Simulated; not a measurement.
**RbGdS$_{2}$: relax at fixed volume, PBE, ferromagnetic start (computed with an electronic-structure code, plane waves, PAW)**

Command:

```bash
dft run input.yaml --threads 4 --pin off --max-ram 6144MiB --backend cpu --events-out ev --progress --plain --runs-dir out
```

Input file:

```yaml
crystal:
  lattice:
    - [2.0707520216, 1.1955492371, 7.517620033]
    - [-2.0707520216, 1.1955492371, 7.517620033]
    - [0.0, -2.3910984743, 7.517620033]
  atoms:
    - { symbol: Rb, position: [0.5, 0.5, 0.5] }
    - { symbol: Gd, position: [0.0, 0.0, 0.0], spin: 7.59 }
    - { symbol: S, position: [0.2667, 0.2667, 0.2667] }
    - { symbol: S, position: [0.7333, 0.7333, 0.7333] }
basis:
  ecutwfc: 420
  ecutrho_ratio: 4
kpoints:
  mp_grid: { grid: [6, 6, 6] }
hamiltonian:
  xc: pbe
scf:
  occupations: { method: gaussian, width: 0.05 }
  lower_state_search: "off"
output:
  forces: true
  stress: true
  eigenvalues: true
  populations: true
magnetization:
  spin_polarized: true
relax:
  f_tol: 0.015
  max_steps: 40
  cell: { stress_tol: 0.15, fix: [volume] }
checkpoint:
  read: start.run
  write: ck
  compress: false
  write_wavefunctions: false
  write_every: 100000
```

start.run holds the converged state of an earlier run of the same cell (PBE, ferromagnetic start, 6×6×6 mesh).

Question: What does this run give?

Answer: gap on the mesh 1.76 eV between opposite spins (2.07 eV or more within one spin); pressure 0.7 GPa; largest spin moment of an atom 6.90 μB, counted in the atom's sphere (Löwdin populations divide the density otherwise); final cell a = 7.987 Å, b = 7.987 Å, c = 7.987 Å, α = 29.84°, β = 29.84°, γ = 29.84°.

Output (shortened):

```
Gd: projections on atomic orbitals take those of the free atom [Kr 4d10] 4f7 5s2 5p6 5d1 6s2, of charge +0.00 (hamiltonian.pseudopotentials.projection_atoms); the dataset's partial waves leave at most 2.5e-4 of an orbital's norm unspanned inside its sphere
Engine: dft, aarch64-unknown-linux-gnu
Crystal: 4 atoms, lattice volume = 111.668 Å³
Basis set: ecut = 420 eV, 2161 PW (Γ), FFT grids on a1−a3, a2−a3, a3, exchange–correlation on 60×60×108 points (8 copies of the dense FFT grid, shifted against one another)
Symmetry: 12 space group operations
Space group: R-3m (ITA 166), of the structure as read, at distance tolerance 4.8e-5 Å
[…]
  atom   4  S      0.00000000     0.00000000    -0.00590839
--- Stress (GPa, compression-positive) ---
        0.688810       0.000000       0.000000
        0.000000       0.688810      -0.000000
        0.000000      -0.000000       0.714341
  P = ⅓ Tr σ = 0.6973 GPa (6.973 kbar)
--- Relaxed structure (3 steps of the walk, 3 accepted, 1 SCFs on fresh bases) ---
  F+E_penalty+E_count = -14411.16086554 eV   max|allowed force component| = 5.908e-3 eV/Å   (the final SCF, on the basis selected at the relaxed cell)
  cell:  # Å, volume = 111.6676 Å³
    - [2.056036796145685, 1.187053397701581, 7.625613571636654]
    - [-2.056036796145685, 1.187053397701581, 7.625613571636654]
    - [1.2704511579573244e-34, -2.3741067954538804, 7.625613571628759]
  atoms:
    - { symbol: Rb, position: [0.5000000000000001, 0.5000000000000001, 0.49999999999999994] }
    - { symbol: Gd, position: [2.3075434357912644e-19, 2.307543435791264e-19, 2.3075434357298147e-19] }
    - { symbol: S, position: [0.26859948045602033, 0.26859948045602033, 0.2685994804560203] }
    - { symbol: S, position: [0.7314005195439799, 0.7314005195439799, 0.7314005195439797] }
--- Löwdin populations: 4 sites ---
  site symbol       q [e]    m [muB]
     0     Rb      8.2508    -0.0003
     1     Gd     17.3685     6.9905
     2      S      6.6310     0.0017
     3      S      6.6310     0.0017
  spilling = 0.003046 (of n_electrons = 39.000000)
```

Time: 12 s on 4 threads of Arm Neoverse V2 (shared host), peak memory 0.54 GiB, from a saved state.

Caveats: only parallel moments were run, and the real order may differ; spin–orbit coupling is left out; the cell was built on a prototype listed for this compound, which may not be its ambient form; the run went on from an earlier run's state, and no lower one was sought; without a Hubbard U the f levels lie too near the gap and can set its size.
